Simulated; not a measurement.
**BN: a single-point run**

Wanted: a converged single-point run for BN, and a check of what comes out. The structure is shown as the input types it. The cell is built on a prototype (CsCl type) and needn't be the phase found in nature.

Method: density functional or hybrid calculation with the settings of its input, plane waves (as first typed).

2 further runs of the same task are left out: 1 for a known fault of the program, 1 that didn't finish.

## Step 1: The starting structure

The structure is cubic, space group Pm-3m (No. 221). Conventional cell: a = 2.315 Å, b = 2.315 Å, c = 2.315 Å, α = 90.00°, β = 90.00°, γ = 90.00°. Around B (site symmetry m-3m) lie 8 N at 2.00 Å. Around N (site symmetry m-3m) lie 8 B at 2.00 Å.

As a file:

```xyz
2
Lattice="2.3148 0.0000 0.0000 0.0000 2.3148 0.0000 0.0000 0.0000 2.3148" Properties=species:S:1:pos:R:3 pbc="T T T"
B     0.0000    0.0000    0.0000
N     1.1574    1.1574    1.1574
```

## Step 2: The run

Contents of input.yaml:

```yaml
crystal:
  lattice:
    - [2.3148041895, 0.0, 0.0]
    - [0.0, 2.3148041895, 0.0]
    - [0.0, 0.0, 2.3148041895]
  atoms:
    - { symbol: B, position: [0.0, 0.0, 0.0] }
    - { symbol: "N", position: [0.5, 0.5, 0.5] }
kpoints:
  mp_grid: { grid: [1, 1, 1] }
hamiltonian:
  xc: r2scan
scf:
  occupations: { method: fermi_dirac, width: 0.02 }
  n_extra_bands: 4
output:
  forces: true
  stress: true
  eigenvalues: true
```

Command:

```
$ dft run input.yaml --threads 4 --pin off --max-ram 3686MiB --backend cpu --events-out ev --progress --plain --runs-dir out
```

**Question.** How will this run end, and is anything wrong with its input?

The program finished normally. That alone doesn't make the input a sound one.

The suspect setting: kpoints.mp_grid.grid is [1, 1, 1]. The zone is sampled at a single point, which suits only large cells or molecules.

Run again and compare: set kpoints.mp_grid.grid to [8, 8, 8].

Run times: of two timed runs behind this (inputs of 2 atoms), the shorter took 0.61 s of wall time and the longer 0.79 s, on 4 threads of Arm Neoverse N1. Among them: r2SCAN single point, 0.79 s. The hosts were shared, so the times are rough. The program was a development build.
